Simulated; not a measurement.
## BeTe, one cell by several methods

```xyz
4
Lattice="3.9907 0.0000 0.0000 -1.9953 3.4560 0.0000 0.0000 0.0000 6.5857" Properties=species:S:1:pos:R:3 pbc="T T T"
Be    0.0000    2.3040    0.0079
Be    1.9953    1.1520    3.3008
Te    0.0000    2.3040    2.4683
Te    1.9953    1.1520    5.7611
```

Atoms are numbered in the order listed.

The cell was built from the wurtzite type and relaxed in the same program, and has space group P6_3mc; it needn't be a known or the stable phase.

No spin–orbit coupling, which matters for the heavy atoms here.

Levels of theory: DFT, PBE, PAW with the program's default frozen-core files, scalar-relativistic; DFT, PBE, all-electron LAPW, scalar-relativistic.

For PAW: a Γ-centred 9×9×5 k mesh, Fermi–Dirac smearing of 0.03 eV, cutoff 420 eV, no spin polarisation. LAPW targets a basis error of 1 meV/atom. The runs share mesh, smearing and spin set-up. Plane-wave (PAW) pressures include the program's estimate of the Pulay term.

Stress and pressure are positive in compression.

Levels count from the top of the valence band.

PAW results:

```csv
quantity,PAW
pressure (GPa),-0.01
band gap (eV),2.241
highest filled level at L (eV),-2.038
lowest empty level at L (eV),2.509
highest filled level at Γ (eV),0.000
lowest empty level at Γ (eV),2.731
highest filled level at A (eV),-0.692
lowest empty level at A (eV),3.204
```

Q: What does full-potential LAPW give for the same quantities?

A: 
```csv
quantity,LAPW
pressure (GPa),0.00
band gap (eV),2.240
highest filled level at L (eV),-2.038
lowest empty level at L (eV),2.509
highest filled level at Γ (eV),0.000
lowest empty level at Γ (eV),2.732
highest filled level at A (eV),-0.692
lowest empty level at A (eV),3.204
```

Timing: of two timed runs behind this (inputs of 4 atoms), the shorter took 47 s of wall time and the longer 48 s, on one thread (processor not recorded). The program was a development build.
